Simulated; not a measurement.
**Single run: CaSe**

input.yaml:

```yaml
crystal:
  lattice:
    - [-0.04835, 2.81312717, 2.9336366]
    - [2.69804665, 0.0007647, 2.88452189]
    - [2.80022095, 2.86618775, -0.10140959]
  atoms:
    - { symbol: Se, position: [0.019431, 0.950172, 0.006039] }
    - { symbol: Ca, position: [0.504733, 0.459521, 0.532873] }
kpoints:
  mp_grid: { grid: [5, 6, 5], shift: [0.5, 0.0, 0.0] }
magnetization:
  spin_polarized: false
scf:
  occupations: { method: cold, width: 0.15 }
  initial_density: { chi_scale: 0.3 }
hamiltonian:
  pseudopotentials: { kind: paw }
  xc: r2scan
basis:
  ecutwfc: 500
output:
  forces: true
  stress: true
  eigenvalues: true
  write_density: true
  write_potential: true
  elf: true
  volumetric_format: npy
```

Launch command:

```bash
dft run input.yaml --threads 1 --pin off --max-ram 2560MiB --backend cpu --events-out ev --progress --plain --runs-dir out
```

Origin of the cell: a known structure type with other elements, at an estimated volume, so it need not be a known compound.

Output (shortened):

```
Pseudopotentials: kind: paw
Pseudopotential: Se, paw, valence charge 16, recommended cutoff 500 eV (meta_gga), Se.paw
Pseudopotential: Ca, paw, valence charge 10, recommended cutoff 500 eV (meta_gga), Ca.paw
Functional definition: r2SCAN
  exchange = r2scan_x(k0 = k0, k1 = k1, a1 = a1)
  correlation = r2scan_c
Crystal: 2 atoms, lattice volume = 46.572 Å³
Basis set: ecut = 500 eV, 1195 PW (Γ), exchange–correlation on 120×120×120 points (64 copies of the dense FFT grid, shifted against one another)
Bands: 17, of which v1, the nominal top of the filled ones, is band 13 counted from 1 (12 counted from 0)
Symmetry: 1 space group operations
Space group: P1 (ITA 1), of the structure as read, at distance tolerance 3.6e-5 Å
[… 7 lines left out …]
Initial density: superposition of atomic densities (chi_scale 0.3, normalization cell, long waves kept (reshape's long-wave potential 0.00 eV rms))
Functional: x = r2scan, c = r2scan; τ floored in thin density (d = 2e-4 eV/Å³)
SCF iter   1: F=—  HF=-7318.134806 eV  Δρ=2.72e-1  dr2=6.85e1  dr2_τ=1.78e0
SCF iter   2: F=—  HF=-7305.158570 eV  S|Δr|=   4.00e-7  Δρ=5.74e-2  dr2=2.28e0  dr2_τ=1.12e0
SCF iter   3: F=—  HF=-7304.339550 eV  S|Δr|=   4.20e-7  Δρ=2.67e-2  dr2=2.78e-1  dr2_τ=2.59e-3
SCF iter   4: F=—  HF=-7304.221026 eV  S|Δr|=    0.00e0  Δρ=5.20e-3  dr2=8.06e-3  dr2_τ=1.20e-3  defer=1
SCF iter   5: F=—  HF=-7304.221412 eV  S|Δr|=    0.00e0  Δρ=1.83e-3  dr2=2.74e-3  dr2_τ=1.69e-4
SCF iter   6: F=—  HF=-7304.220517 eV  S|Δr|=    0.00e0  Δρ=9.60e-4  dr2=8.96e-4  dr2_τ=3.35e-5
SCF iter   7: F=—  HF=-7304.220209 eV  S|Δr|=    0.00e0  Δρ=4.64e-4  dr2=2.01e-4  dr2_τ=8.08e-6
SCF iter   8: F=—  HF=-7304.220124 eV  S|Δr|=    0.00e0  Δρ=4.31e-5  dr2=1.60e-6  dr2_τ=5.43e-8
SCF iter   9: F=—  HF=-7304.220123 eV  S|Δr|=    0.00e0  Δρ=9.56e-6  dr2=4.92e-8  dr2_τ=4.55e-9
SCF iter  10: F=-7304.220123 eV  HF=-7304.220123 eV  S|Δr|=    0.00e0  Δρ=1.26e-6  dr2=3.31e-10  dr2_τ=1.38e-10
SCF 1 converged in 10 iterations: F = -7304.220123 eV  dr2 = 3.31e-10
SCF converged after 10 iterations
Stability not checked: this state was not tested for a lower state beside it, because cold or Methfessel-Paxton smearing, or corrected tetrahedra, fill the levels in a way that the test cannot read (fill_not_monotonic; […]
Free energy (F): -7304.220123 eV
Harris-Foulkes:  -7304.220123 eV  (|F-HF|=7.64e-11)
Internal energy: -7304.220123 eV  (E = F + TS)
E sigma→0 (E₀):  -7304.220123 eV
Fermi energy:    9.339687 eV
--- Per-component energies (eV) ---
  E_band       = -499.078164
  E_kinetic    = 402.585864
  E_local      = -3074.512076  (includes V_loc(G=0)·N_el)
  E_nonlocal   = -533.503755
  E_hartree    = 1422.988070
  E_xc         = -238.409022
  E_vxc        = -303.875711  (∫ρ·V_xc dr)
  E_paw        = -2787.850779  (= ΣΔE_a)
  E_vpaw       = 147.545178  (= ΣTr[D̂ρ^β])
  E_aug_tail   = -0.000211  (compensation charges beyond the density's cutoff)
  E_vtau       = 16.706109  (kinetic-family band-sum trace: ∫τ·v_τ [+ j·A + Jᵃ·Aᵃ] dr)
  E_ewald      = -2493.532778
  E_core_change = -1.985436  (= ΣΔE_core)
  E_smearing   = 0.000000  (= −TS)
  Σ components = -7304.220123   (vs F -7304.220123, Δ=0.00e0)
--- Forces (eV/Å), atoms counted from 1 ---
  atom   1  Se     0.752997     0.196523    -0.073191
  atom   2  Ca    -0.752950    -0.196510     0.073184
  max |Σ_I F_I| component: 4.67e-5 eV/Å
--- Stress (GPa, compression-positive) ---
       14.270957      -0.783336       1.571159
       -0.783336       8.511405       0.570578
        1.571159       0.570578       2.678458
  P = ⅓ Tr σ = 8.4869 GPa (84.869 kbar)
```

Time: 28 s on 1 thread of Arm Neoverse V1, with other jobs on the host, peak memory 0.47 GiB, from the program's own first density.
